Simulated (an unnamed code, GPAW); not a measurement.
# TlCl with PBE in single-zeta orbitals from a Python script

These are simulated results from GPAW 26.7.0, not measurements. The cell was built from a prototype and was relaxed with r2SCAN in plane waves (unnamed code). Not every such cell is a known phase. All runs are without spin polarisation.

It is cubic, Fm-3m (No. 225); conventional cell a = 6.433 Å, 33.27 Å³ an atom. Tl is surrounded by 6 Cl at 3.22 Å; Cl is surrounded by 6 Tl at 3.22 Å.

The basis is minimal: single zeta, one radial function for each shell that the log's basis lists. It describes the filled bands fairly and the empty ones poorly.

The script, run.py:

```python
import json
from ase import Atoms
from gpaw import GPAW, PW, FermiDirac

atoms = Atoms(['Tl', 'Cl'],
              cell=[[0.0, 3.216356, 3.216356], [3.216356, -0.0, 3.216356], [3.216356, 3.216356, 0.0]],
              scaled_positions=[[-0.0, 0.0, 0.0], [0.5, 0.5, 0.5]],
              pbc=True)
calc = GPAW(mode='lcao', basis='sz(dzp)', h=0.2, xc='PBE', kpts={'size': (4, 4, 4), 'gamma': True},
            occupations=FermiDirac(0.02), maxiter=100, legacy_gpaw=True, txt='gpaw.txt')
atoms.calc = calc
res = {'energy': atoms.get_potential_energy(force_consistent=True)}
res['electrons'] = calc.get_number_of_electrons()
res['k'] = calc.get_ibz_k_points().tolist()
res['levels'] = [calc.get_eigenvalues(kpt=i).tolist() for i in range(len(res['k']))]
points = [[0.0, 0.0, 0.0], [0.5, 0.0, 0.5], [0.625, 0.25, 0.625], [0.375, 0.375, 0.75], [0.5, 0.5, 0.5], [0.5, 0.25, 0.75], [0.0, 0.0, 0.5]]
bands = calc.fixed_density(kpts=points, symmetry='off', txt='bands.txt')
res['points'] = [bands.get_eigenvalues(kpt=i).tolist() for i in range(len(points))]
json.dump(res, open('results.json', 'w'))
print('free energy (eV):', round(res['energy'], 5))
```

Command: `python run.py`.

The log gpaw.txt, trimmed of paths, versions and times, then the last line on the terminal. An iter line gives the energy in eV and the logarithms of the changes of orbitals (plane waves alone) and density (c: converged):

```
___ ___ ___ _ _ _
 |   |   |_  | | | |

 | | | | | . | | | |

 |__ |  _|___|_____|  26.7.0
 |___|_|

Input parameters:
  basis: sz(dzp)
  h: 0.2
  kpts: {gamma: True,
         size: (4, 4, 4)}
  maxiter: 100
  mode: lcao
  occupations: {fixmagmom: False,
                name: fermi-dirac,
                width: 0.02}
  xc: PBE

System changes: positions, numbers, cell, pbc, initial_charges, initial_magmoms

Initialize ...

species:
  Tl:
    name:    Thallium
    Z:       81.0
    valence: 13
    core:    68
    charge:  0.0  # [|e|]
    compensation charges:
      type: gauss
      rc: 0.38  # [Å]
      lmax: 2
    cutoffs:
      filter: 2.11  # [Å]
      core: 2.55  # [Å]
    projectors
    | kind |    occ | energy [eV] | rcut [Å] |

    |------|--------|-------------|----------|

    |   6s |  2.000 |      -9.493 |    1.212 |

    |   6p |  1.000 |      -2.379 |    1.270 |

    |   5d | 10.000 |     -15.517 |    1.191 |

    |    s |        |      17.718 |    1.212 |

    |    p |        |      24.832 |    1.270 |

    |    d |        |      11.695 |    1.191 |

    LCAO basis set for Tl:
      Name: sz(dzp)
      Number of radial functions: 3
      Number of spherical harmonics: 9
        l=0, rc=7.3438 Bohr: 6s-sz confined orbital
        l=1, rc=11.0312 Bohr: 6p-sz confined orbital
        l=2, rc=4.8750 Bohr: 5d-sz confined orbital
      Number of RI-basis functions 0

  Cl:
    name:    Chlorine
    Z:       17.0
    valence: 7
    core:    10
    charge:  0.0  # [|e|]
    compensation charges:
      type: gauss
      rc: 0.25  # [Å]
      lmax: 2
    cutoffs:
      filter: 1.40  # [Å]
      core: 1.49  # [Å]
    projectors
    | kind |    occ | energy [eV] | rcut [Å] |

    |------|--------|-------------|----------|

    |   3s |  2.000 |     -20.689 |    0.794 |

    |   3p |  5.000 |      -8.594 |    0.794 |

    |    s |        |       6.523 |    0.794 |

    |    p |        |      18.617 |    0.794 |

    |    d |        |       0.000 |    0.794 |

    LCAO basis set for Cl:
      Name: sz(dzp)
      Number of radial functions: 2
      Number of spherical harmonics: 4
        l=0, rc=5.1719 Bohr: 3s-sz confined orbital
        l=1, rc=6.2656 Bohr: 3p-sz confined orbital
      Number of RI-basis functions 0

Reference energy: -562599.929667  # eV

Spin-paired calculation

Convergence criteria:
 Maximum [total energy] change in last 3 cyles: 0.0005 eV / valence electron
 Maximum integral of absolute [dens]ity change: 0.0001 electrons / valence electron
 Maximum integral of absolute [eigenst]ate change: 4e-08 eV^2 / valence electron
 Maximum number of scf [iter]ations: 100
 (Square brackets indicate name in SCF output, whereas a 'c' in
 the SCF output indicates the quantity has converged.)

Symmetries present (total): 48

  ( 1  0  0)  ( 1  0  0)  ( 1  0  0)  ( 1  0  0)  ( 1  0 -1)  ( 1  0 -1)
  ( 1  0 -1)  ( 1 -1  0)  ( 0  1  0)  ( 0  0  1)  ( 1  0  0)  ( 1 -1  0)
  ( 1 -1  0)  ( 1  0 -1)  ( 0  0  1)  ( 0  1  0)  ( 1 -1  0)  ( 1  0  0)

  ( 1  0 -1)  ( 1  0 -1)  ( 1 -1  0)  ( 1 -1  0)  ( 1 -1  0)  ( 1 -1  0)
  ( 0  1 -1)  ( 0  0 -1)  ( 1  0  0)  ( 1  0 -1)  ( 0 -1  1)  ( 0 -1  0)
  ( 0  0 -1)  ( 0  1 -1)  ( 1  0 -1)  ( 1  0  0)  ( 0 -1  0)  ( 0 -1  1)

  ( 0  1  0)  ( 0  1  0)  ( 0  1  0)  ( 0  1  0)  ( 0  1 -1)  ( 0  1 -1)
  ( 1  0  0)  ( 0  1 -1)  ( 0  0  1)  (-1  1  0)  ( 1  0 -1)  ( 0  1  0)
  ( 0  0  1)  (-1  1  0)  ( 1  0  0)  ( 0  1 -1)  ( 0  0 -1)  (-1  1  0)

  ( 0  1 -1)  ( 0  1 -1)  ( 0  0  1)  ( 0  0  1)  ( 0  0  1)  ( 0  0  1)
  ( 0  0 -1)  (-1  1  0)  ( 1  0  0)  ( 0  1  0)  ( 0 -1  1)  (-1  0  1)
  ( 1  0 -1)  ( 0  1  0)  ( 0  1  0)  ( 1  0  0)  (-1  0  1)  ( 0 -1  1)

  ( 0  0 -1)  ( 0  0 -1)  ( 0  0 -1)  ( 0  0 -1)  ( 0 -1  1)  ( 0 -1  1)
  ( 1  0 -1)  ( 0  1 -1)  ( 0 -1  0)  (-1  0  0)  ( 1 -1  0)  ( 0  0  1)
  ( 0  1 -1)  ( 1  0 -1)  (-1  0  0)  ( 0 -1  0)  ( 0 -1  0)  (-1  0  1)

  ( 0 -1  1)  ( 0 -1  1)  ( 0 -1  0)  ( 0 -1  0)  ( 0 -1  0)  ( 0 -1  0)
  ( 0 -1  0)  (-1  0  1)  ( 1 -1  0)  ( 0  0 -1)  ( 0 -1  1)  (-1  0  0)
  ( 1 -1  0)  ( 0  0  1)  ( 0 -1  1)  (-1  0  0)  ( 1 -1  0)  ( 0  0 -1)

  (-1  1  0)  (-1  1  0)  (-1  1  0)  (-1  1  0)  (-1  0  1)  (-1  0  1)
  ( 0  1  0)  ( 0  1 -1)  (-1  0  1)  (-1  0  0)  ( 0  0  1)  ( 0 -1  1)
  ( 0  1 -1)  ( 0  1  0)  (-1  0  0)  (-1  0  1)  ( 0 -1  1)  ( 0  0  1)

  (-1  0  1)  (-1  0  1)  (-1  0  0)  (-1  0  0)  (-1  0  0)  (-1  0  0)
  (-1  1  0)  (-1  0  0)  ( 0  0 -1)  ( 0 -1  0)  (-1  1  0)  (-1  0  1)
  (-1  0  0)  (-1  1  0)  ( 0 -1  0)  ( 0  0 -1)  (-1  0  1)  (-1  1  0)

64 k-points: 4 x 4 x 4 Monkhorst-Pack grid + [1/8,1/8,1/8]
8 k-points in the irreducible part of the Brillouin zone
       k-points in crystal coordinates                weights
   0:     0.00000000    0.00000000    0.00000000          1/64
   1:     0.25000000    0.25000000    0.00000000          6/64
   2:     0.25000000    0.25000000    0.25000000          8/64
   3:     0.50000000    0.25000000   -0.25000000          6/64
   4:     0.50000000    0.25000000    0.25000000         12/64
   5:     0.50000000    0.50000000    0.00000000          3/64
   6:     0.50000000    0.50000000    0.25000000         24/64
   7:     0.50000000    0.50000000    0.50000000          4/64

Wave functions: LCAO
  Diagonalizer: Serial LAPACK
  Atomic Correction: dense with blas
  Data-type: complex

Occupation numbers: Fermi-Dirac:
  width: 0.0200  # eV

Eigensolver
   LCAO using direct dense diagonalizer

Densities:
  Coarse grid: 20*20*20 grid
  Fine grid: 40*40*40 grid
  Total Charge: 0.000000

Density mixing:
  Method: separate
  Backend: msr1
  Linear mixing parameter: 0.05
  old densities: 10
  Width of damping distribution: 1.1
  Damping of long wavelength oscillations: 20

Hamiltonian:
  XC and Coulomb potentials evaluated on a 40*40*40 grid
  Using the PBE Exchange-Correlation functional
  Interpolation: tri-quintic (5. degree polynomial)
  Poisson solver: FastPoissonSolver using
    Stencil: 12*3+1=37 point O(h^6) finite-difference Laplacian
    FFT axes: [np.int64(0), np.int64(1), np.int64(2)]
    FST axes: []

XC parameters: PBE with 2 nearest neighbor stencil

Total number of cores used: 1

Number of atoms: 2
Number of atomic orbitals: 13
Number of bands in calculation: 13
Number of valence electrons: 20
Bands to converge: occupied
Positions:
   0 Tl     0.000000    0.000000    0.000000    ( 0.0000,  0.0000,  0.0000)
   1 Cl     3.216356    3.216356    3.216356    ( 0.0000,  0.0000,  0.0000)

Unit cell:
           periodic     x           y           z      points  spacing
  1. axis:    yes    0.000000    3.216356    3.216356    20     0.1857
  2. axis:    yes    3.216356   -0.000000    3.216356    20     0.1857
  3. axis:    yes    3.216356    3.216356    0.000000    20     0.1857

  Lengths:   4.548614   4.548614   4.548614
  Angles:   60.000000  60.000000  60.000000

Effective grid spacing dv^(1/3) = 0.2026

iter:   1    -5.037141        c
iter:   2    -4.999156        c -1.35
iter:   3    -4.829699        c -1.38
iter:   4    -4.827303        c -2.15
iter:   5    -4.826852c       c -2.36
iter:   6    -4.826847c       c -3.53
iter:   7    -4.826847c       c -4.68c

Converged after 7 iterations.

Energy contributions relative to reference atoms: (reference = -562599.929667)

Kinetic:        +87.636288
Potential:      -81.690227
External:        +0.000000
XC:             -11.155501
Entropy (-ST):   -0.000000
Local:           +0.382594
SIC:             +0.000000
--------------------------
Free energy:     -4.826847
Extrapolated:    -4.826847

Showing only first 2 kpts
 Kpt  Band  Eigenvalues  Occupancy
  0     8      0.65015    2.00000
  0     9      0.65159    2.00000
  0    10      9.38755    0.00000
  0    11      9.38795    0.00000

  1     8      0.40525    2.00000
  1     9      1.51011    2.00000
  1    10      6.53836    0.00000
  1    11      8.78107    0.00000

Fermi level: 3.38822

Gap: 2.215 eV
Transition (v -> c):
  (s=0, k=7, n=9, [0.50, 0.50, 0.50]) -> (s=0, k=7, n=10, [0.50, 0.50, 0.50])
No difference between direct/indirect transitions

free energy (eV): -4.82685
```

The gap in the log is over the mesh alone; results.json adds the listed points. PBE in single-zeta orbitals gives a gap of 2.21 eV. On the same cell, plane-wave PBE (unnamed code, 8×8×8 k points and the special points) gives a gap of 2.41 eV and r2SCAN a gap of 2.71 eV; on shared hosts these took about 2.2 and 6 core-seconds on the 2-atom cell. Spin-orbit coupling, left out in all these runs, can cut or reorder the gap by tenths of an eV, up to about 1 eV with Pb or Bi.

Spin-orbit coupling is left out; in compounds of Pb, Bi, Tl or Hg it can lower a gap by up to about 1 eV, split its edges or invert the bands.
